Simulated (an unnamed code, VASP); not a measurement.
# KF: VASP beside the unnamed code, part 2 of 3

Wanted: the spread between two codes on one cell, functional and k mesh. The cell is taken from a series of runs on this material, whose earlier steps may have relaxed, scaled, displaced or heated it; both programs get it as it stands.

VASP 6.6.1 and the unnamed code.

So far: The structure; the unnamed code: zone-centre phonons, LDA.

### Step 3. VASP: zone-centre phonons, LDA

Level of this step: LDA; plane waves and PAW (F, K_sv) (VASP).

The same cell, functional (in two slightly different forms) and mesh now go to VASP, with its own data sets.

Lines of VASP's logs that name or quote its potential files are left out.

The input, INCAR:

```
SYSTEM = KF
PREC = Accurate
ENCUT = 600
EDIFF = 1E-08
NELM = 120
ISMEAR = 0
SIGMA = 0.01
LREAL = .FALSE.
ALGO = Normal
GGA = PW92
NBANDS = 22
LORBIT = 11
LWAVE = .FALSE.
LCHARG = .FALSE.
ISIF = 2
IBRION = 8
LEPSILON = .TRUE.
LASPH = .TRUE.
GGA_COMPAT = .FALSE.
EFERMI = MIDGAP
NELMDL = -8
KPAR = 2
```

The input, POSCAR:

```
KF
1.0
    2.5329765977      2.5329765977      0.0000000000
   -2.5329765977      2.5329765977      0.0000000000
    0.0000000000      0.0000000000     29.1500029000
F K
2 2
Direct
    0.5000000000      0.5000000000      0.2262840388
    0.0000000000      0.0000000000      0.3114517567
    0.0000000000      0.0000000000      0.2242109614
    0.5000000000      0.5000000000      0.3135248341
```

The input, KPOINTS:

```
Automatic mesh
0
Gamma
8 8 1
0 0 0
```

PAW data sets: F and K_sv (LDA family, release 64).

The run is started by

```sh
$ mpirun -np 2 vasp_std
```

Output:

```text
[banner, memory and clock lines left out]
running    2 mpi-ranks, on    1 nodes
 distrk:  each k-point on    1 cores,    2 groups
 distr:  one band on    1 cores,    1 groups

 POSCAR found type information on POSCAR F K
 POSCAR found :  2 types and       4 ions
|                                                                             |
|               ----> ADVICE to this user running VASP <----                  |
|                                                                             |
|     You enforced a specific xc type in the INCAR file but a different       |
|     [... a line on the potential file left out ...]
|     I HOPE YOU KNOW WHAT YOU ARE DOING!                                     |
|                                                                             |

 LDA part: xc-table for (Slater(with rela. corr.)+PW92), standard interpolation
 POSCAR, INCAR and KPOINTS ok, starting setup
 FFT: planning ... GRIDC
 FFT: planning ... GRID_SOFT
 FFT: planning ... GRID
 WAVECAR not read
 entering main loop
       N       E                     dE             d eps       ncg     rms          rms(c)
DAV:   1     0.331413017011E+03    0.33141E+03   -0.14023E+04   764   0.122E+03
DAV:   2     0.252200521405E+02   -0.30619E+03   -0.28829E+03   996   0.334E+02
DAV:   3    -0.179638216235E+02   -0.43184E+02   -0.42970E+02   820   0.114E+02
DAV:   4    -0.210929148353E+02   -0.31291E+01   -0.31208E+01  1082   0.263E+01
DAV:   5    -0.211649310877E+02   -0.72016E-01   -0.72009E-01   934   0.431E+00
DAV:   6    -0.211659408810E+02   -0.10098E-02   -0.10098E-02   954   0.590E-01
DAV:   7    -0.211659702781E+02   -0.29397E-04   -0.29397E-04   942   0.852E-02
DAV:   8    -0.211659710055E+02   -0.72738E-06   -0.72718E-06   948   0.130E-02    0.950E+00
DAV:   9    -0.183233036215E+02    0.28427E+01   -0.10991E+01   768   0.224E+01    0.624E+00
DAV:  10    -0.181386040276E+02    0.18470E+00   -0.64430E-01   916   0.482E+00    0.489E+00
DAV:  11    -0.177907714883E+02    0.34783E+00   -0.42966E-01   798   0.535E+00    0.185E+00
DAV:  12    -0.177809255022E+02    0.98460E-02   -0.84815E-02   828   0.197E+00    0.402E-01
DAV:  13    -0.177276898355E+02    0.53236E-01   -0.23334E-02   812   0.876E-01    0.216E-01
DAV:  14    -0.177137358136E+02    0.13954E-01   -0.10243E-02   830   0.489E-01    0.167E-01
[...]
DAV:  24    -0.177177285668E+02   -0.79975E-05   -0.60429E-08   632   0.144E-03    0.439E-04
DAV:  25    -0.177177331684E+02   -0.46015E-05   -0.42606E-08   582   0.862E-04    0.178E-04
DAV:  26    -0.177177338145E+02   -0.64609E-06   -0.13893E-09   506   0.283E-04    0.597E-05
DAV:  27    -0.177177340408E+02   -0.22636E-06    0.94885E-10   480   0.201E-04    0.464E-05
DAV:  28    -0.177177341155E+02   -0.74685E-07    0.13814E-09   492   0.143E-04    0.211E-05
DAV:  29    -0.177177341424E+02   -0.26860E-07    0.17279E-09   456   0.108E-04    0.857E-06
DAV:  30    -0.177177341542E+02   -0.11779E-07    0.19609E-09   498   0.814E-05    0.715E-06
DAV:  31    -0.177177341564E+02   -0.22633E-08    0.20594E-09   498   0.575E-05
   1 F= -.17717734E+02 E0= -.17717734E+02  d E =0.000000E+00
 Linear response reoptimize wavefunctions to high precision
DAV:   1    -0.177177341585E+02   -0.20432E-08    0.21321E-09   480   0.355E-05
DAV:   2    -0.177177341584E+02    0.43656E-10    0.21544E-09   564   0.216E-05
DAV:   3    -0.177177341584E+02    0.18190E-11    0.21606E-09   522   0.148E-05
 Linear response G [H, r] |phi>, progress :
  Direction:   1
       N       E                     dE             d eps       ncg     rms
RMM:   1    -0.105514962654E+03   -0.10551E+03    0.64920E+02  1284   0.128E+02
RMM:   2    -0.107124956156E+03   -0.16100E+01   -0.19652E+01  1243   0.255E+01
RMM:   3    -0.108115384628E+03   -0.99043E+00   -0.43623E+00  1506   0.752E+00
RMM:   4    -0.108251621149E+03   -0.13624E+00   -0.43900E-01  1562   0.207E+00
RMM:   5    -0.108279228867E+03   -0.27608E-01   -0.13968E-01  1630   0.887E-01
RMM:   6    -0.108283179985E+03   -0.39511E-02   -0.29233E-02  1622   0.388E-01
[...]
RMM:  12    -0.522037393944E+00    0.21641E-07    0.13249E-08  2320   0.158E-04    0.438E-05
RMM:  13    -0.522037396530E+00   -0.25856E-08    0.30337E-08  2119   0.124E-04    0.837E-06
 first order change of Fermi-energy   0.20192E-03
 force on displaced ion       1 direction 1 :  -2.871   0.000   0.001
 Born effective charge ion    1 direction 1 :  -1.196   0.000  -0.000
 Linear response progress:
  Degree of freedom:   2/  4
       N       E                     dE             d eps       ncg     rms          rms(c)
RMM:   1    -0.548532527701E+00   -0.54853E+00    0.57071E-01  1294   0.354E+00
RMM:   2    -0.543773515224E+00    0.47590E-02   -0.12626E-02  1070   0.584E-01    0.106E-01
RMM:   3    -0.545072003492E+00   -0.12985E-02   -0.25422E-03  1249   0.178E-01    0.613E-02
RMM:   4    -0.545754565775E+00   -0.68256E-03   -0.42468E-04  1257   0.924E-02    0.212E-02
RMM:   5    -0.546010357949E+00   -0.25579E-03   -0.16181E-04  1409   0.480E-02    0.101E-02
RMM:   6    -0.545935677747E+00    0.74680E-04   -0.50702E-05  1488   0.217E-02    0.524E-03
RMM:   7    -0.545920220605E+00    0.15457E-04   -0.34434E-05  1385   0.169E-02    0.314E-03
RMM:   8    -0.545861329526E+00    0.58891E-04   -0.15229E-05  1479   0.958E-03    0.171E-03
RMM:   9    -0.545850774732E+00    0.10555E-04   -0.14712E-05  1456   0.707E-03    0.882E-04
RMM:  10    -0.545845050302E+00    0.57244E-05   -0.14563E-05  1551   0.369E-03    0.531E-04
RMM:  11    -0.545841236589E+00    0.38137E-05    0.11899E-05  1548   0.189E-03    0.368E-04
RMM:  12    -0.545838502070E+00    0.27345E-05   -0.22840E-06  1472   0.143E-03    0.187E-04
RMM:  13    -0.545839097441E+00   -0.59537E-06    0.83160E-06  1549   0.862E-04    0.122E-04
RMM:  14    -0.545838799444E+00    0.29800E-06   -0.29382E-06  1504   0.684E-04    0.624E-05
[...]
RMM:  26    -0.545838454583E+00    0.17400E-08    0.12928E-06  1131   0.101E-04    0.745E-07
RMM:  27    -0.545838455771E+00   -0.11882E-08    0.15872E-06  1201   0.101E-04    0.473E-07
RMM:  28    -0.545838459581E+00   -0.38098E-08    0.14628E-06  1045   0.100E-04    0.326E-07
RMM:  29    -0.545838455688E+00    0.38927E-08    0.17494E-06  1003   0.100E-04    0.374E-07
RMM:  30    -0.545838459323E+00   -0.36352E-08    0.14133E-06  1007   0.100E-04    0.309E-07
RMM:  31    -0.545838455217E+00    0.41056E-08    0.16025E-06   961   0.100E-04    0.312E-07
RMM:  32    -0.545838458183E+00   -0.29657E-08    0.14242E-06   946   0.100E-04    0.297E-07
RMM:  33    -0.545838455496E+00    0.26871E-08    0.16872E-06   933   0.100E-04    0.311E-07
 first order change of Fermi-energy   0.73409E+00
 force on displaced ion       1 direction 3 :  -0.000   0.000  -3.166
 Born effective charge ion    1 direction 3 :   0.000   0.000  -0.579
 Linear response progress:
  Degree of freedom:   3/  4
       N       E                     dE             d eps       ncg     rms          rms(c)
RMM:   1    -0.294595235885E+00   -0.29460E+00    0.16453E-01  1519   0.359E+00
RMM:   2    -0.294347432410E+00    0.24780E-03   -0.46765E-02  1732   0.954E-01    0.567E-02
RMM:   3    -0.295111763553E+00   -0.76433E-03   -0.23192E-03  1841   0.233E-01    0.271E-02
RMM:   4    -0.295187022373E+00   -0.75259E-04   -0.28200E-04  2090   0.612E-02    0.165E-02
RMM:   5    -0.295211185252E+00   -0.24163E-04   -0.29894E-05  2045   0.229E-02    0.617E-03
RMM:   6    -0.295215683691E+00   -0.44984E-05   -0.10486E-05  2222   0.921E-03    0.329E-03
RMM:   7    -0.295208504603E+00    0.71791E-05   -0.21603E-06  2179   0.357E-03    0.841E-04
RMM:   8    -0.295203079594E+00    0.54250E-05    0.27738E-06  2180   0.193E-03    0.257E-04
RMM:   9    -0.295202295793E+00    0.78380E-06    0.46117E-07  2331   0.998E-04    0.226E-04
RMM:  10    -0.295201642964E+00    0.65283E-06   -0.64468E-07  2235   0.620E-04    0.116E-04
RMM:  11    -0.295200576344E+00    0.10666E-05   -0.10842E-07  2098   0.478E-04    0.176E-04
RMM:  12    -0.295201655338E+00   -0.10790E-05   -0.20346E-09  2099   0.392E-04    0.593E-05
RMM:  13    -0.295201541052E+00    0.11429E-06   -0.60656E-08  2271   0.302E-04    0.506E-05
RMM:  14    -0.295201609924E+00   -0.68873E-07    0.16398E-07  2157   0.250E-04    0.807E-05
RMM:  15    -0.295201593045E+00    0.16879E-07   -0.16506E-07  2129   0.222E-04    0.884E-05
RMM:  16    -0.295201607246E+00   -0.14201E-07    0.97619E-08  2048   0.199E-04    0.995E-05
RMM:  17    -0.295201525777E+00    0.81470E-07    0.14052E-07  1871   0.189E-04    0.922E-05
 first order change of Fermi-energy   0.25361E-03
 force on displaced ion       3 direction 1 :  -3.045   0.000   0.000
 Born effective charge ion    3 direction 1 :   1.196   0.000  -0.000
 Linear response progress:
  Degree of freedom:   4/  4
       N       E                     dE             d eps       ncg     rms          rms(c)
RMM:   1    -0.355229182859E+00   -0.35523E+00    0.18084E-01  1066   0.346E+00
RMM:   2    -0.357409146905E+00   -0.21800E-02   -0.49401E-02  1273   0.904E-01    0.971E-02
RMM:   3    -0.358297389071E+00   -0.88824E-03   -0.24504E-03  1379   0.239E-01    0.561E-02
RMM:   4    -0.358500335952E+00   -0.20295E-03   -0.35073E-04  1432   0.700E-02    0.189E-02
RMM:   5    -0.358522754655E+00   -0.22419E-04   -0.63925E-05  1536   0.262E-02    0.107E-02
RMM:   6    -0.358517340752E+00    0.54139E-05   -0.31982E-05  1397   0.152E-02    0.486E-03
RMM:   7    -0.358527543470E+00   -0.10203E-04   -0.26556E-05  1476   0.979E-03    0.248E-03
RMM:   8    -0.358532449652E+00   -0.49062E-05    0.11489E-05  1482   0.650E-03    0.156E-03
RMM:   9    -0.358538887665E+00   -0.64380E-05    0.25337E-05  1340   0.766E-03    0.117E-03
RMM:  10    -0.358544693331E+00   -0.58057E-05   -0.82043E-06  1523   0.454E-03    0.480E-04
RMM:  11    -0.358545285117E+00   -0.59179E-06   -0.21509E-06  1603   0.222E-03    0.377E-04
RMM:  12    -0.358544470144E+00    0.81497E-06   -0.51113E-06  1540   0.104E-03    0.299E-04
RMM:  13    -0.358539966657E+00    0.45035E-05   -0.27175E-05  1268   0.155E-03    0.237E-04
RMM:  14    -0.358540096545E+00   -0.12989E-06   -0.19627E-07  1482   0.534E-04    0.112E-04
[...]
RMM:  35    -0.358539113702E+00    0.20902E-08   -0.52277E-06   944   0.127E-04    0.220E-07
RMM:  36    -0.358539114527E+00   -0.82503E-09   -0.58379E-06   933   0.127E-04    0.333E-07
RMM:  37    -0.358539113386E+00    0.11413E-08   -0.52491E-06   932   0.127E-04    0.219E-07
RMM:  38    -0.358539113205E+00    0.18148E-09   -0.58350E-06   925   0.127E-04    0.303E-07
RMM:  39    -0.358539114117E+00   -0.91252E-09   -0.52735E-06   926   0.127E-04    0.220E-07
RMM:  40    -0.358539113096E+00    0.10210E-08   -0.58183E-06   922   0.127E-04    0.279E-07
RMM:  41    -0.358539114247E+00   -0.11504E-08   -0.52896E-06   918   0.127E-04    0.220E-07
RMM:  42    -0.358539113169E+00    0.10779E-08   -0.57928E-06   924   0.127E-04    0.260E-07
 first order change of Fermi-energy  -0.88399E+00
 force on displaced ion       3 direction 3 :   0.000   0.000  -3.691
 Born effective charge ion    3 direction 3 :   0.000   0.000   0.578
 Born effective charges drift removed
 Linear response finished
```

[end of part 2 of 3]

[Lines on the potential files, build, host, timing and source positions are cut from VASP's logs without a mark.]

[Logs are printed without paths, hosts, clocks, repeated set-up lines and the standing remarks that a program may print on its own settings, such as how far it seeks lower states.]

[Hosts, paths, dates, database ids (printed as entryN), source tags and the programs' standing remarks are cut or masked in the printed files.]

[VASP runs that did not converge can be left out without a line of their own.]
